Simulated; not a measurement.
input.yaml

```yaml
crystal:
  lattice:
    - [-1.3926873176, 1.3926873176, 1.3926873176]
    - [1.3926873176, -1.3926873176, 1.3926873176]
    - [1.3926873176, 1.3926873176, -1.3926873176]
  atoms:
    - { symbol: Fe, position: [0.0, 0.0, 0.0], spin: 1.988 }
hamiltonian:
  xc: lda
  pseudopotentials:
    kind: paw
    paw:
      Fe: "pseudopotentials/Fe.paw"
basis:
  ecutwfc: 420
  fft_grid_basis: typed
kpoints:
  mp_grid: { grid: [26, 26, 26], shift: [0, 0, 0] }
magnetization:
  spin_polarized: true
scf:
  occupations: { method: fermi_dirac, width: 0.05 }
output:
  stress: true
```

and its output:

```
Warning: the record states the generating functional pbe (its physics header spells it `PBE`), which answers neither for hamiltonian.xc's functional nor for the lda family's — results may be inconsistent (PPs are generated against a specific XC)
Engine: dft, x86_64-unknown-linux-gnu
Pseudopotentials: kind: paw
Pseudopotential: Fe, paw, valence charge 16, recommended cutoff 420 eV (normal) 
Functional definition: SPW92
  exchange = slater_x
  correlation = pw_c
Crystal: 1 atoms, lattice volume = 10.805 Å³
Basis set: ecut = 420 eV, 201 PW (Γ)
Bands: 13, of which v1, the nominal top of the filled ones, is band 8 counted from 1 (7 counted from 0)
Symmetry: 48 space group operations
Space group: Im-3m (ITA 229), of the structure as read, at distance tolerance 2.2e-5 Å
Magnetic group: BNS 229.140 (UNI 1642), of the structure as read, at distance tolerance 2.2e-5 Å
k-points: 511 of 17576
Non-local potential: Fe, projectors of the file, l = 0: 3, l = 1: 2, l = 2: 3, l = 3: 1
PAW form: soft (Blöchl's): semilocal exchange-correlation on the pseudo side does not see the compensation charge
PAW frozen core: Fe, regenerated for the run's functional, and the local potential with it (the file was generated under x = pbe(κ = 0.804, μ = 0.2195149727645171), c = pbe(β = 0.06672455060314922))
PAW one-centre angular grid: Fe, 590 points (default); XC on 64 Gauss nodes
Initial density: superposition of atomic densities (chi_scale 0.1, normalization cell)
Starting moments: Σ|m| = 1.988 μB on 1 of 1 site
Initial wavefunctions: pseudopotential atomic-orbital guess
Functional: x = slater, c = lda
SCF iter   1: F=—  HF=-4420.162550 eV  |F-HF|=—  |Δ(HF+E_count)|=         —  Δρ=1.13e-1 (↑7.20e-2 ↓1.13e-1)  dr2=2.19e0  dr2_m=1.00e-1  M=1.903 μB ∫|m|=1.915 μB  β_m=0.30  ethr=3.10e-3  ⟨swp⟩=5.0  Hψ=65492  notcnv=0
Mixer restart at iter 1: flushing history
SCF iter   2: F=—  HF=-4419.230955 eV  |F-HF|=—  |Δ(HF+E_count)|=   9.32e-1  Δρ=6.17e-2 (↑6.17e-2 ↓4.17e-2)  dr2=3.38e-2  dr2_m=2.57e-1  M=2.094 μB ∫|m|=2.128 μB  β_m=0.30  ethr=3.10e-3  ⟨swp⟩=3.5  Hψ=35203  notcnv=0  defer=394
SCF iter   3: F=—  HF=-4419.485526 eV  |F-HF|=—  |Δ(HF+E_count)|=   2.55e-1  Δρ=3.77e-2 (↑3.77e-2 ↓3.37e-2)  dr2=3.72e-3  dr2_m=1.24e-1  M=2.075 μB ∫|m|=2.112 μB  β_m=0.65  ethr=2.11e-4  ⟨swp⟩=2.9  Hψ=28742  notcnv=0  defer=408
SCF iter   4: F=—  HF=-4419.919454 eV  |F-HF|=—  |Δ(HF+E_count)|=   4.34e-1  Δρ=1.63e-2 (↑1.63e-2 ↓3.19e-3)  dr2=2.79e-2  dr2_m=4.88e-3  M=2.092 μB ∫|m|=2.143 μB  β_m=0.82  ethr=2.33e-5  ⟨swp⟩=2.9  Hψ=30050  notcnv=0  defer=408
SCF iter   5: F=—  HF=-4419.933437 eV  |F-HF|=—  |Δ(HF+E_count)|=   1.40e-2  Δρ=1.19e-3 (↑4.78e-4 ↓1.19e-3)  dr2=5.14e-5  dr2_m=6.12e-5  M=2.072 μB ∫|m|=2.124 μB  β_m=0.74  ethr=2.33e-5  ⟨swp⟩=2.2  Hψ=28839  notcnv=0  defer=402
SCF iter   6: F=—  HF=-4419.933357 eV  |F-HF|=—  |Δ(HF+E_count)|=   7.97e-5  Δρ=3.33e-4 (↑3.33e-4 ↓3.04e-4)  dr2=2.95e-5  dr2_m=1.46e-6  M=2.070 μB ∫|m|=2.123 μB  β_m=0.87  ethr=3.21e-7  ⟨swp⟩=1.6  Hψ=17268  notcnv=0  defer=402
SCF iter   7: F=—  HF=-4419.933418 eV  |F-HF|=—  |Δ(HF+E_count)|=   6.11e-5  Δρ=6.75e-5 (↑6.75e-5 ↓2.42e-5)  dr2=1.46e-7  dr2_m=1.83e-7  M=2.069 μB ∫|m|=2.122 μB  β_m=0.83  ethr=1.85e-7  ⟨swp⟩=2.0  Hψ=17385  notcnv=0  defer=402
SCF iter   8: F=—  HF=-4419.933418 eV  |F-HF|=—  |Δ(HF+E_count)|=   1.12e-8  Δρ=6.83e-6 (↑6.83e-6 ↓4.23e-6)  dr2=9.67e-9  dr2_m=1.90e-10  M=2.069 μB ∫|m|=2.122 μB  β_m=0.86  ethr=9.10e-10  ⟨swp⟩=2.4  Hψ=20435  notcnv=0  defer=402
SCF iter   9: F=-4419.933418 eV  HF=-4419.933418 eV  |F-HF|=1.86e-10  |Δ(HF+E_count)|=   7.89e-9  Δρ=8.93e-7 (↑8.03e-7 ↓8.93e-7)  dr2=2.16e-10  dr2_m=1.38e-12  M=2.069 μB ∫|m|=2.122 μB  ethr=6.04e-11  ⟨swp⟩=2.1  Hψ=39866  notcnv=0
SCF 1 converged in 9 iterations: F = -4419.933418 eV  dr2 = 2.16e-10
SCF converged after 9 iterations
Magnetization: 2.0692 μB (9.0346 up, 6.9654 down)
Absolute magnetization: 2.1220 μB (∫|ρ↑−ρ↓|, with the PAW one-centre terms)
Spin contamination: 0.0205 ħ² per cell (⟨S²⟩ above its minimum at these occupations)
Per-site moments (μB) at R_I (Å): [(2.0746033739164322, 0.9950346421702555)]
Free energy (F): -4419.933418 eV
Harris-Foulkes:  -4419.933418 eV  (|F-HF|=1.86e-10)
Internal energy: -4419.925123 eV  (E = F + TS)
E sigma→0 (E₀):  -4419.929271 eV
Entropy (-TS):   -0.008295 eV (-8.295 meV/atom)
Fermi energy:    19.385633 eV
--- Per-component energies (eV) ---
  E_band       = -197.126409
  E_kinetic    = 352.629288
  E_local      = -2005.956783  (includes V_loc(G=0)·N_el)
  E_nonlocal   = 221.767777
  E_hartree    = 842.435624
  E_xc         = -117.771682
  E_vxc        = -152.432680  (∫ρ·V_xc dr)
  E_paw        = -1305.256510  (= ΣΔE_a)
  E_vpaw       = -298.005164  (= ΣTr[D̂ρ^β])
  E_aug_tail   = 0.000765  (compensation charges beyond the density's cutoff)
  E_ewald      = -2408.175139
  E_core_change = 0.401536  (= ΣΔE_core)
  E_smearing   = -0.008295  (= −TS)
  E_closure    = 0.000000  (closes the sum)
  Σ components = -4419.933418   (vs F -4419.933418, Δ=0.00e0)
--- Stress (GPa, compression-positive) ---
       -8.444017       0.000000      -0.000000
        0.000000      -8.444017      -0.000000
        0.000000       0.000000      -8.444017
  P = ⅓ Tr σ = -8.4440 GPa (-84.440 kbar)
```

Time and hardware: the run behind this took 11 s (wall time) on 2 threads (processor not recorded). The program was a development build.
